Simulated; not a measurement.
**A strain series on AgI (zincblende): uniaxial along x, other directions held**

AgI (zincblende), relaxed with r2SCAN, then strained (uniaxial along x, other directions held; changes of length per length, axes as in the cell below) with the atoms relaxed again within the symmetry that is left. Space group F-43m (No. 216), cubic; conventional cell a = 6.577 Å, 35.57 Å³ an atom. Ag has 4 I at 2.85 Å; I has 4 Ag at 2.85 Å. No spin polarisation and no zero-point or thermal motion.

```xyz
2
Lattice="0.0000 3.2886 3.2886 3.2886 0.0000 3.2886 3.2886 3.2886 0.0000" Properties=species:S:1:pos:R:3 pbc="T T T"
Ag    0.0000    0.0000    0.0000
I     1.6443    1.6443    1.6443
```

Gaps are the least over each mesh (PBE 6×6×6, r2SCAN 6×6×6, HSE06 4×4×4 when unstrained) and the special points, which keep their unstrained names; stress is the change from the unstrained cell, compression positive.

```tsv
strain (%)	gap, PBE (eV)	gap, r2SCAN (eV)	gap, HSE06 (eV)	edges, HSE06	stress along the strain, r2SCAN (GPa)	energy rise, r2SCAN (meV/atom)
-2.75	1.309	1.792	2.469	Γ	+0.93	2.8
-2.5	1.312	1.794	2.472	Γ	+0.85	2.3
0.0	1.341	1.823	2.506	Γ	0.00	0.0
+2.5	1.329	1.810	2.496	Γ	-0.78	2.2
```

Between zero and the nearest strains the slope of the HSE06 gap against strain is +0.014 eV per percent for negative and -0.004 for positive strain; it falls either way, as happens when edge states split or other valleys take over.

No spin-orbit coupling is included; it can move band edges with weight on the heavy atoms by tenths of an eV.

The meshes of the hybrids are coarse, so their gaps aren't converged to the digits shown.

Wall-clock times with 2 atoms in the input: PBE single point (4 runs), 1.7 to 7 s each; r2SCAN single point (4 runs), 3.2 to 14 s each; HSE06 single point (4 runs), 20 s to 1.9 min each. They ran on 2 to 4 threads of Arm Neoverse N1 (where recorded). This isn't a like-for-like benchmark. Some hosts were shared with other jobs. The program was a development build.
